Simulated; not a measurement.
## Structures of Na₃Ti: which is lowest?

Plane-wave DFT with scalar-relativistic PAW potentials, cutoff 420 eV, Γ-centred meshes chosen by cell and gap, Gaussian smearing with energies taken to zero width. Every cell was relaxed (cell and atoms) in a run of its own, within the symmetry of its start. Functional: PBE.

Relaxed structures (starts from databases or built by putting these elements on another compound's sites):
A. P6_3/mmc, 8 atoms in the computed cell, a = 6.868 Å, c = 5.609 Å; sites (symmetry × multiplicity) Na mm2 × 6, Ti -6m2 × 2; start: built
B. Fm-3m, 4 atoms in the computed cell, a = 7.751 Å; sites (symmetry × multiplicity) Na -43m × 8 + m-3m × 4, Ti m-3m × 4; start: built
C. Pm-3m, 4 atoms in the computed cell, a = 4.842 Å; sites (symmetry × multiplicity) Na 4/mm.m × 3, Ti m-3m × 1; start: built

Question: Rank them by energy. Could pressure change the order?

Answer:
| structure | group | E − E(lowest) (meV/atom) | V (Å³/atom) | gap on mesh (eV) |
| --- | --- | --- | --- | --- |
| C | Pm-3m | 0.0 | 28.37 | 0.00 |
| A | P6_3/mmc | 4.3 | 28.63 | 0.00 |
| B | Fm-3m | 38 | 29.10 | 0.00 |

C and A are level within the 5 meV/atom that separate runs leave open. The two lowest differ in volume by under 3 %, too little for a first-order estimate of what pressure does to that pair (other pairs aren't weighed here). Other structures may lie lower than all of these, and vibrations aren't counted.

Cost: 3 timed runs behind this (PBE cell relaxation; inputs of 4 to 8 atoms) took 15 to 63 s of wall time each, on one thread of Arm Neoverse V2. Launch command: `dft run input.yaml --threads 1 --pin off --max-ram 2560MiB --backend cpu --events-out ev --progress --plain --runs-dir out`. The hosts were shared with other jobs. The program was a development build.
